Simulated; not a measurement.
Runs of the program on HfGe. Symmetry: Pm-3m, No. 221, cubic system. Conventional cell: a = 3.596 Å, b = 3.596 Å, c = 3.596 Å, α = 90.00°, β = 90.00°, γ = 90.00°. Hf (site symmetry m-3m) has 8 Ge at 3.11 Å as nearest neighbours. Around Ge (site symmetry m-3m) lie 8 Hf at 3.11 Å. The cell was built by a generator and needn't be a form met in nature.

| task | level | cell | cutoff (eV) | gap on the mesh (eV) | pressure (GPa) |
| --- | --- | --- | --- | --- | --- |
| single point | r2SCAN0 | as given | 500 | none | -18.0 |
| relaxation of cell and atoms | PBE0 | relaxed | 420 | none | 0.0 |
| single point | r2SCANh | as given | 500 | none | -17.5 |
| single point | r2SCAN50 | as given | 500 | none | (a) |
| single point | PBEsol0 | as given | 420 | none | -18.9 |

Alike in all rows: potentials or basis built-in PAW; no spin polarisation; k mesh 4 × 4 × 4; smearing fermi-dirac 0.05 eV; the mesh is coarse, so values aren't converged.

Problem. Estimate the missing entries.

Solution. (a) -18.7.

Caveats: all runs use coarse meshes; the PAW data sets come from PBE, with cores solved anew for the run's functional, which leaves a small shift of forces and pressure; so large a pressure means that the cell lies far from this level's equilibrium, or that cutoff or potentials fall short (some runs); the thresholds are loose for stress (some runs); the plane-wave basis is chosen anew once the cell has moved, so the energies of steps on either side of that aren't comparable (some runs).

A k mesh can miss the band edges, and the runs leave out spin-orbit coupling on Ge, Hf.

A gap of «none» marks a metal or a gap under the smearing width.

Wall time of the runs with 2 atoms in the input: r2SCANh single point, 14 s; PBEsol0 single point, 16 s; r2SCAN0 single point, 19 s; r2SCAN50 single point, 23 s; PBE0 cell relaxation, 69 s. They ran on one NVIDIA H100 GPU, with 2 threads of AMD EPYC 7R13 (Zen 3). The times give a sense of scale, and aren't a controlled comparison. The hosts were shared, and the program was a development build.
